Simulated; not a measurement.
ScAl, DFT, LDA, PAW with the program's default frozen-core files, scalar-relativistic, run on 1 thread of Intel(R) Xeon(R) Processor @ 2.50GHz (Skylake/Cascade Lake) on a shared host.

The cell was built from the L11 type and relaxed in the same program; it needn't be a known or the stable phase. The listed cell was then made from it by scaling, straining or moving an atom.

Command: `dft run input.yaml --threads 1 --pin off --max-ram 2048MiB --backend cpu --events-out ev --progress --plain --runs-dir out`

```yaml
crystal:
  lattice:
    - [1.5648742244, -0.9443291603, 4.5070566292]
    - [-0.0316906367, 1.8051737275, 4.5012629708]
    - [-1.6008396117, -0.9285005911, 4.5228851984]
  atoms:
    - { symbol: Al, position: [0.0, 0.0, 0.0] }
    - { symbol: Sc, position: [0.5, 0.5, 0.5] }
kpoints:
  mp_grid: { grid: [14, 14, 14] }
scf:
  occupations: { method: fermi_dirac, width: 0.05 }
hamiltonian:
  xc: lda
  pseudopotentials: { kind: paw }
output:
  forces: true
  stress: true
  eigenvalues: true
  efg: { contact_densities: true }
```

Q: How large is the problem that the program sets up?

A: 1376 irreducible k-points, 755 plane waves at Γ, 11 bands.

Q: Estimate the wall time and the peak memory.

A: 64 s of wall time for 6 SCF iterations, with a peak of 0.85 GiB. Times on shared machines scatter by tens of per cent.

Q: And the same cell and mesh by LAPW (all electrons), asked for forces, stress, eigenvalues, on the same hardware?

A: 5.6 min, peak memory 1.9 GiB.

Q: And the same cell and mesh by all-electron PAW (datasets made for this crystal), asked for forces, stress, eigenvalues, efg, on the same hardware?

A: 3.7 min, peak memory 1.4 GiB.
